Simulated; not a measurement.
Input

```yaml
crystal:
  lattice:
    - [5.0707751209, 0.0, 0.0]
    - [-2.5353875605, 4.3914200716, 0.0]
    - [0.0, 0.0, 3.0727930506]
  atoms:
    - { symbol: Mg, position: [1.0, 0.0, 0.0] }
    - { symbol: Mg, position: [0.3333333333, 0.6666666667, 0.5] }
    - { symbol: Mg, position: [0.6666666667, 0.3333333333, 0.5] }
hamiltonian:
  xc: lda
  pseudopotentials:
    kind: paw
    paw:
      Mg: "pseudopotentials/Mg.paw"
basis:
  ecutwfc: 420
  fft_grid_basis: typed
kpoints:
  mp_grid: { grid: [8, 8, 12], shift: [0, 0, 0] }
magnetization:
  spin_polarized: false
scf:
  occupations: { method: fermi_dirac, width: 0.1 }
  lower_state_search: "off"
output:
  stress: true
```

Terminal output

```
Warning: the record states the generating functional pbe (its physics header spells it `PBE`), which answers neither for hamiltonian.xc's functional nor for the lda family's — results may be inconsistent (PPs are generated against a specific XC)
Engine: dft, x86_64-unknown-linux-gnu
Pseudopotentials: kind: paw
Pseudopotential: Mg, paw, valence charge 10, recommended cutoff 420 eV (normal) 
Functional definition: SPW92
  exchange = slater_x
  correlation = pw_c
Crystal: 3 atoms, lattice volume = 68.425 Å³
Basis set: ecut = 420 eV, 1325 PW (Γ)
Bands: 19, of which v1, the nominal top of the filled ones, is band 15 counted from 1 (14 counted from 0)
Symmetry: 24 space group operations
Space group: P6/mmm (ITA 191), of the structure as read, at distance tolerance 4.1e-5 Å
k-points: 70 of 768
Non-local potential: Mg, projectors of the file, l = 0: 3, l = 1: 2, l = 2: 1
PAW form: soft (Blöchl's): semilocal exchange-correlation on the pseudo side does not see the compensation charge
PAW frozen core: Mg, regenerated for the run's functional, and the local potential with it (the file was generated under x = pbe(κ = 0.804, μ = 0.2195149727645171), c = pbe(β = 0.06672455060314922))
PAW one-centre angular grid: Mg, 110 points (default); XC on 64 Gauss nodes
Initial density: superposition of atomic densities (neutral atoms: chi_scale 0, normalization atom), corrected by the library's trained network
Initial wavefunctions: pseudopotential atomic-orbital guess
Functional: x = slater, c = lda
SCF iter   1: F=—  HF=-5704.658911 eV  |F-HF|=—  |Δ(HF+E_count)|=         —  Δρ=6.24e-3  dr2=9.80e-3  ethr=1.77e-3  ⟨swp⟩=5.2  Hψ=5854  notcnv=0
SCF iter   2: F=—  HF=-5704.647463 eV  |F-HF|=—  |Δ(HF+E_count)|=   1.14e-2  Δρ=2.56e-3  dr2=2.41e-3  ethr=3.27e-5  ⟨swp⟩=2.0  Hψ=2764  notcnv=0
SCF iter   3: F=—  HF=-5704.646672 eV  |F-HF|=—  |Δ(HF+E_count)|=   7.91e-4  Δρ=4.45e-4  dr2=1.28e-4  ethr=8.03e-6  ⟨swp⟩=2.0  Hψ=2177  notcnv=0
SCF iter   4: F=—  HF=-5704.646695 eV  |F-HF|=—  |Δ(HF+E_count)|=   2.29e-5  Δρ=6.69e-5  dr2=7.08e-6  ethr=4.25e-7  ⟨swp⟩=1.6  Hψ=1403  notcnv=0
SCF iter   5: F=—  HF=-5704.646694 eV  |F-HF|=—  |Δ(HF+E_count)|=   1.14e-6  Δρ=1.78e-5  dr2=1.42e-7  ethr=2.36e-8  ⟨swp⟩=2.0  Hψ=1556  notcnv=0
SCF iter   6: F=-5704.646694 eV  HF=-5704.646694 eV  |F-HF|=6.23e-9  |Δ(HF+E_count)|=   1.74e-8  Δρ=2.94e-6  dr2=2.78e-9  ethr=3.33e-10  ⟨swp⟩=4.0  Hψ=3950  notcnv=0
SCF 1 converged in 6 iterations: F = -5704.646694 eV  dr2 = 2.78e-9
SCF converged after 6 iterations
Free energy (F): -5704.646694 eV
Harris-Foulkes:  -5704.646694 eV  (|F-HF|=6.23e-9)
Internal energy: -5704.606107 eV  (E = F + TS)
E sigma→0 (E₀):  -5704.626400 eV
Entropy (-TS):   -0.040587 eV (-13.529 meV/atom)
Fermi energy:    5.559958 eV
--- Per-component energies (eV) ---
  E_band       = -1073.258574
  E_kinetic    = 225.694834
  E_local      = -4859.353102  (includes V_loc(G=0)·N_el)
  E_nonlocal   = 290.085680
  E_hartree    = 1733.676173
  E_xc         = -84.560493
  E_vxc        = -109.926496  (∫ρ·V_xc dr)
  E_paw        = -814.299103  (= ΣΔE_a)
  E_vpaw       = -87.109474  (= ΣTr[D̂ρ^β])
  E_aug_tail   = 0.000003  (compensation charges beyond the density's cutoff)
  E_ewald      = -2196.301536
  E_core_change = 0.451438  (= ΣΔE_core)
  E_smearing   = -0.040587  (= −TS)
  E_closure    = -0.000000  (closes the sum)
  Σ components = -5704.646694   (vs F -5704.646694, Δ=0.00e0)
--- Stress (GPa, compression-positive) ---
       -1.416852       0.000000       0.000000
        0.000000      -1.416852       0.000000
        0.000000       0.000000      -1.327462
  P = ⅓ Tr σ = -1.3871 GPa (-13.871 kbar)
```

Run time: the run behind this (3 atoms in its input) needed 1.8 s of wall time on 2 threads of Intel Xeon Platinum 8488C (Sapphire Rapids). The host was shared, and the program was a development build.
